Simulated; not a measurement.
**Sb started on an In site and an As vacancy, 5.05 Å apart on the ideal sites in zincblende InAs, 63 atoms, charge −1**

All numbers come from an electronic-structure code (PAW, plane waves, no spin–orbit coupling) at the single k point (¼, ¼, ¼) without its symmetry partners. The atoms were relaxed with PBEsol in a fixed cell; other functionals are single points on those atoms unless said otherwise. The valence top and gap of the host come from its small cell on a dense mesh, with the band extrema sought between the mesh points, lined up by the mean potential, PBEsol gap 0.00 eV, r²SCAN gap 0.14 eV. The charge correction uses an assumed dielectric constant of 15.1.

Relaxed structure:

```
In Sb As
1.0
    12.17468    0.00000    0.00000
     0.00000   12.17468    0.00000
     0.00000    0.00000   12.17468
In Sb As
31 1 31
Direct
  0.00282 0.00036 0.00413
  0.00390 0.99371 0.49664
  0.00435 0.49309 0.99300
  0.02239 0.50638 0.52987
  0.49863 0.99569 0.99686
  0.50255 0.00166 0.49979
  0.49390 0.50493 0.99654
  0.25173 0.25966 0.99728
  0.25195 0.25288 0.50243
  0.25363 0.74096 0.99659
  0.24485 0.73873 0.53538
  0.75154 0.24870 0.00158
  0.75726 0.24311 0.50067
  0.75077 0.74899 0.00123
  0.74752 0.73942 0.49467
  0.25375 0.99816 0.25396
  0.24927 0.00426 0.74826
  0.24854 0.50236 0.25341
  0.20314 0.54295 0.69632
  0.75334 0.99931 0.24849
  0.74776 0.00087 0.75110
  0.76391 0.50290 0.24896
  0.74376 0.49233 0.74204
  0.00577 0.25136 0.25240
  0.00103 0.25276 0.75471
  0.00399 0.74770 0.25640
  0.98623 0.76391 0.76428
  0.50708 0.25128 0.24943
  0.49463 0.25515 0.75406
  0.50144 0.75271 0.24892
  0.49090 0.74367 0.75391
  0.48634 0.48522 0.48765
  0.13009 0.12662 0.12533
  0.12181 0.12571 0.62374
  0.12261 0.62300 0.12319
  0.62474 0.12059 0.12218
  0.62213 0.12883 0.62660
  0.62558 0.62219 0.12628
  0.61277 0.61726 0.61777
  0.37703 0.37834 0.12882
  0.35630 0.38650 0.64244
  0.37299 0.87252 0.12311
  0.37903 0.87986 0.62842
  0.88106 0.37288 0.12295
  0.87609 0.37117 0.62435
  0.87886 0.87077 0.12686
  0.86998 0.87192 0.62007
  0.37834 0.12804 0.37567
  0.37317 0.12625 0.87738
  0.36554 0.64002 0.37964
  0.35778 0.60967 0.85924
  0.88114 0.12108 0.37347
  0.87654 0.12230 0.87657
  0.88860 0.61788 0.38600
  0.87079 0.61788 0.87106
  0.12503 0.37813 0.37998
  0.13577 0.38866 0.85829
  0.13533 0.86386 0.38538
  0.12941 0.87539 0.87679
  0.64487 0.37026 0.36926
  0.62350 0.37558 0.87889
  0.62734 0.87505 0.37502
  0.62469 0.86934 0.87240
```

Chemical potentials μ are those of reference phases of the elements at zero temperature by the same functional (the usual solids, diamond for C, grey Sn, and the molecules H2, N2, O2, F2, Cl2, Br2 and S8).

| functional | E(defect) − E(host) − Σ nμ + q·E_VBM (eV) | monopole (eV) | alignment (eV) | formation energy at E_F = VBM (eV) | moment (μB) | wall time, shared host |
| --- | --- | --- | --- | --- | --- | --- |
| PBEsol | 3.94 | 0.11 | 0.05 | 4.10 | 0 (no spin) | 28 s on NVIDIA H100 (relaxation) |
| r²SCAN | 5.20 | 0.11 | 0.05 | 5.36 | 0 (no spin) | 13 s on NVIDIA H100 |

**Question.** How does the monopole term follow by hand for this cubic cell?

**Answer.** q²·α·e²/(4πε₀)/(2εL) with the Madelung constant α = 2.837 and e²/4πε₀ = 14.40 eV·Å: 1 × 2.837 × 14.40 / (2 × 15.1 × 12.175) = 0.11 eV.

r²SCAN one-electron levels near the gap (the ten most localised at most), from the host's valence top, not corrected for the charge's images:

```
level (eV)  spin  filling  atoms sharing it  element of the atom with most weight
      0.16  both     2.00              15.9                                    In
```

The charge may sit partly in a band of the host, at the cell's one k point and not at the band edge; then the formation energy is too high and the charge correction doesn't apply as it stands.

All elements are taken at their own reference at once; growth conditions shift these energies, within the limits that competing phases set.

One k point and a cell of this size can leave errors of several tenths of an eV in such numbers.
